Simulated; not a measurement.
Clusters are cut from relaxed bulk SiC (P6_3mc, 10.50 Å³/atom, gap on the mesh 2.31 eV) and relaxed in a periodic box with vacuum; the excess energy counts from that bulk. Caps count from half an H2 molecule.

Theory: DFT PBE, scalar-relativistic, plane waves, PAW.

Cutoff 420 eV; k points 1×1×1 on the computed 36-atom cell (Γ-centred); Gaussian smearing, width 0.05 eV; no spin polarisation.

Start (Si7C7H22, cube cut):

```
CELL_PARAMETERS angstrom
13.00000 0.00000 0.00000
0.00000 14.20000 0.00000
0.00000 0.00000 16.40000
ATOMIC_POSITIONS crystal
Si 0.50000 0.43714 0.35232
Si 0.50000 0.43714 0.66169
Si 0.38108 0.62572 0.35232
Si 0.61892 0.62572 0.35232
Si 0.38108 0.37428 0.50701
Si 0.61892 0.37428 0.50701
Si 0.50000 0.56286 0.50701
C 0.50000 0.43714 0.46860
C 0.38108 0.62572 0.46860
C 0.61892 0.62572 0.46860
C 0.38108 0.37428 0.62329
C 0.61892 0.37428 0.62329
C 0.50000 0.56286 0.31392
C 0.50000 0.56286 0.62329
H 0.40639 0.38767 0.32209
H 0.59361 0.38767 0.32209
H 0.50000 0.43714 0.75255
H 0.28747 0.57624 0.32209
H 0.38108 0.72467 0.32209
H 0.71253 0.57624 0.32209
H 0.61892 0.72467 0.32209
H 0.38108 0.27533 0.47678
H 0.28747 0.42376 0.47678
H 0.61892 0.27533 0.47678
H 0.71253 0.42376 0.47678
H 0.31260 0.58952 0.49072
H 0.38108 0.69810 0.49072
H 0.68740 0.58952 0.49072
H 0.61892 0.69810 0.49072
H 0.38108 0.30190 0.64540
H 0.31260 0.41048 0.64540
H 0.61892 0.30190 0.64540
H 0.68740 0.41048 0.64540
H 0.50000 0.56286 0.24745
H 0.43152 0.59905 0.64540
H 0.56848 0.59905 0.64540
```

Relax it.

The free energy falls by 3 meV/atom.

| Property | Result |
| --- | --- |
| excess energy (eV per host atom) | -0.085 |
| gap on the mesh (eV) | 5.41 |
| highest filled level or Fermi level under vacuum (eV) | 6.48 |

Relaxed structure:
```
CELL_PARAMETERS angstrom
13.00000 0.00000 0.00000
0.00000 14.20000 0.00000
0.00000 0.00000 16.40000
ATOMIC_POSITIONS crystal
Si 0.50000 0.43812 0.35279
Si 0.50000 0.43598 0.66437
Si 0.38124 0.62676 0.35162
Si 0.61876 0.62676 0.35162
Si 0.38317 0.37306 0.50793
Si 0.61683 0.37306 0.50793
Si 0.50000 0.56417 0.50849
C 0.50000 0.43808 0.46821
C 0.38329 0.62770 0.46719
C 0.61671 0.62770 0.46719
C 0.38245 0.37385 0.62359
C 0.61755 0.37385 0.62359
C 0.50000 0.56327 0.31409
C 0.50000 0.56046 0.62437
H 0.40709 0.38683 0.32149
H 0.59291 0.38683 0.32149
H 0.50000 0.43520 0.75594
H 0.28657 0.57818 0.32090
H 0.38050 0.72541 0.31912
H 0.71343 0.57818 0.32090
H 0.61950 0.72541 0.31912
H 0.38535 0.27383 0.47694
H 0.28721 0.41823 0.47566
H 0.61465 0.27383 0.47694
H 0.71279 0.41823 0.47566
H 0.31233 0.59520 0.49052
H 0.38438 0.70088 0.48943
H 0.68767 0.59520 0.49052
H 0.61562 0.70088 0.48943
H 0.38024 0.30105 0.64654
H 0.31247 0.40897 0.64594
H 0.61976 0.30105 0.64654
H 0.68753 0.40897 0.64594
H 0.50000 0.56198 0.24687
H 0.43204 0.59814 0.64770
H 0.56796 0.59814 0.64770
```

Each run keeps its start's symmetry and one magnetic start, so lower states can exist.

Time: 29 s on 4 threads of Arm Neoverse V1 (shared host), peak memory 1.6 GiB.